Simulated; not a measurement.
Suppose Mg5Te3 takes space group I4/mcm (No. 140), with Mg on 4c and 16l; Te on 8h and 4a. This trial cell of Mg5Te3 was written down by chemical analogy.

These are results of DFT PBE, scalar-relativistic, plane waves, PAW, not measurements. Cutoff 420 eV, Γ-centred mesh, Gaussian smearing, no spin polarisation.

The zero of energy is the elements' standard structures at the same level; no fitted shifts are applied.

Q: Which cell and coordinates does it relax to?

A:

Space group I4/mcm (No. 140). a = 8.047 Å, b = 8.047 Å, c = 12.437 Å, α = 90.00°, β = 90.00°, γ = 90.00°
| atom | site | symmetry | x | y | z |
| --- | --- | --- | --- | --- | --- |
| Mg | 4c | 4/m.. | 0.0000 | 0.0000 | 0.0000 |
| Mg | 16l | ..m | 0.3611 | 0.1389 | 0.1639 |
| Te | 8h | m.2m | 0.1713 | 0.3287 | 0.0000 |
| Te | 4a | 422 | 0.5000 | 0.5000 | 0.2500 |

Around Mg on a site of symmetry 4/m lie 6 Te at 2.98–3.11 Å and 8 Mg at 3.72 Å; Mg on a site of symmetry m has 1 Te at 2.97 Å, 4 Mg at 3.10–3.31 Å, 4 Te at 3.23–3.29 Å and 2 Mg at 3.72 Å; Te on a site of symmetry m2m has 4 Mg at 2.97–2.98 Å and 4 Mg at 3.23 Å; around Te on a site of symmetry 422 lie 10 Mg at 3.11–3.29 Å. Another local minimum with the same sites may exist.

Q: Where does its energy lie, and is it a metal?

A: The formation energy is −0.46 eV/atom. The gap on the 6×6×6 mesh of the 16-atom cell is 0 eV (a metal).

The last run used Gaussian smearing of 0.10 eV. Spin–orbit coupling, which can matter for Te, is left out. The reference form of Te is held partly by dispersion forces, which this level lacks. Symmetry constrained the relaxation, so the result can be a saddle point. Another cell of the same search, in P2_1/m, lies 24 meV/atom lower, so this cell isn't the stable form at this level.

Cost: 3 of the runs behind this (PBE cell relaxation; inputs of 16 atoms) needed 58 s to 3 min of wall time each, on 1 to 4 threads of Intel Xeon 6975P-C (Granite Rapids). Launch command of the longest: `dft run input.yaml --threads 1 --pin off --max-ram 2560MiB --backend cpu --events-out ev --progress --plain --runs-dir out`. The hosts were shared, and the program was a development build.
